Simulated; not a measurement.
Theory: DFT PBE, scalar-relativistic, plane waves, PAW. Settings: cutoff 420 eV, Γ-centred meshes spaced at most about 0.3 Å⁻¹, and about 0.25 Å⁻¹ or finer for metals (2π included), Gaussian smearing. No spin polarisation.

These are static total energies at zero pressure.

Question: Order these relaxed structures of GeP5 by energy, lowest first, with the energy over the lowest of them.
A.

Space group I4/mmm (No. 139). a = 4.746 Å, b = 4.746 Å, c = 9.690 Å, α = 90.00°, β = 90.00°, γ = 90.00°
```tsv
atom	site	symmetry	x	y	z
Ge	2a	4/mmm	0.0000	0.0000	0.0000
P	8g	2mm.	0.5000	0.0000	0.3586
P	2b	4/mmm	0.5000	0.5000	0.0000
```

B.

Space group P6/mmm (No. 191). a = 4.897 Å, b = 4.897 Å, c = 4.743 Å, α = 90.00°, β = 90.00°, γ = 120.00°
| atom | site | symmetry | x | y | z |
| --- | --- | --- | --- | --- | --- |
| Ge | 1a | 6/mmm | 0.0000 | 0.0000 | 0.0000 |
| P | 2c | -6m2 | 0.3333 | 0.6667 | 0.0000 |
| P | 3g | mmm | 0.5000 | 0.0000 | 0.5000 |

Answer: A (0 meV/atom), B (175 meV/atom). Counting P atoms around Ge (those within 1.25 times the shortest such distance or 1.15 times the sum of covalent radii, 1.27 where that leaves under three; a plus sign parts nearer from farther groups; the shortest distance is added where it exceeds 1.18 times the sum of covalent radii): A has Ge 8+4 from 2.7 Å; B has Ge 6+12 from 2.8 Å. A holds P–P pairs (shortest 2.11 Å); B holds P–P nets (shortest 2.45 Å). Both come from invented guesses. The lowest form computed isn't among them: it has space group P6/mmm (No. 191), 17.4 Å³/atom and lies 99 meV/atom below the best shown. Even the lowest of the cells shown lies +0.53 eV/atom against the elements.

Weakly bound directions are ill-defined at this level, which has no dispersion term (P6/mmm), and this can change margins and order among such cells. In I4/mmm, P6/mmm an odd number of electrons in the primitive cell allows no gap without spin; a larger cell or a magnetic state could open one. Cells relaxed within their symmetry can be saddle points. Some structure types and database cells were kept out of the candidates from the start, so a known form may be missing.
